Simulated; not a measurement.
Elements on the sites of an ideal rock salt lattice, at a guessed lattice constant:

```
C Al Ti Ta W
1.0
    -4.36405    4.36405    0.00000
    -4.36405    0.00000    4.36405
     0.00000    4.36405    4.36405
C Al Ti Ta W
8 2 2 2 2
Cartesian
  -6.5461 6.5461 6.5461
  -4.3640 4.3640 6.5461
  -4.3640 6.5461 4.3640
  -6.5461 4.3640 4.3640
  -2.1820 4.3640 4.3640
  -4.3640 2.1820 4.3640
  -4.3640 4.3640 2.1820
  -2.1820 2.1820 2.1820
  0.0000 0.0000 0.0000
  -2.1820 0.0000 2.1820
  -2.1820 2.1820 0.0000
  0.0000 2.1820 2.1820
  -2.1820 4.3640 2.1820
  -2.1820 2.1820 4.3640
  -4.3640 2.1820 2.1820
  -4.3640 4.3640 4.3640
```

Cell and atoms were relaxed without symmetry on coarser meshes and computed once more. Computed with DFT PBE, scalar-relativistic, plane waves, PAW.

Plane waves to 420 eV, a k mesh through Γ of 7×7×7 on the computed 16-atom cell and Gaussian smearing (0.10 eV); no spin polarisation.

The relaxation ran on 3×3×3 k points with a smearing of 0.1 eV, from sites shaken by 0.02 Å.

Task: What does the relaxation give?

Result: A volume of 10.36 Å³/atom and no gap on the mesh. It lies 0.26 eV/atom below the elements' standard states (static lattices, no corrections for gases). The atoms leave their sites by 0.02 Å (root mean square) and 0.04 Å at most, and the cell stretches by up to 0.7 % at fixed volume.

```yaml
crystal:
  lattice:
    - [-4.36794, 4.38030, -0.02972]
    - [-4.34675, -0.00853, 4.34471]
    - [-0.00210, 4.34847, 4.33407]
  atoms:
    - { symbol: C, position: [0.75332, 0.74747, 0.75514] }
    - { symbol: C, position: [0.24818, 0.74537, 0.75659] }
    - { symbol: C, position: [0.75184, 0.24560, 0.75409] }
    - { symbol: C, position: [0.75583, 0.74804, 0.24443] }
    - { symbol: C, position: [0.24838, 0.25040, 0.75556] }
    - { symbol: C, position: [0.25234, 0.75293, 0.24589] }
    - { symbol: C, position: [0.75604, 0.25306, 0.24347] }
    - { symbol: C, position: [0.25087, 0.25100, 0.24489] }
    - { symbol: Al, position: [0.00212, 0.99918, 0.99997] }
    - { symbol: Al, position: [0.00213, 0.49923, 0.99998] }
    - { symbol: Ti, position: [0.50207, 0.99929, 0.00003] }
    - { symbol: Ti, position: [0.00205, 0.99930, 0.49993] }
    - { symbol: Ta, position: [0.50207, 0.99924, 0.50003] }
    - { symbol: Ta, position: [0.00209, 0.49924, 0.50001] }
    - { symbol: W, position: [0.50214, 0.49924, 0.00007] }
    - { symbol: W, position: [0.50210, 0.49924, 0.50004] }
```

The final mesh leaves forces up to 0.11 eV/Å and stresses up to 0.3 GPa: the relaxation ran on a coarser mesh, so the cell's shape, its bonds and its energy belong partly to that mesh.

Spin-orbit coupling is left out, which matters for the bands of heavy elements.

Cost: 2 runs of about 3 core-minutes in all (earlier runs that led there not counted), on Intel Xeon 6975P-C (Granite Rapids) (shared hosts).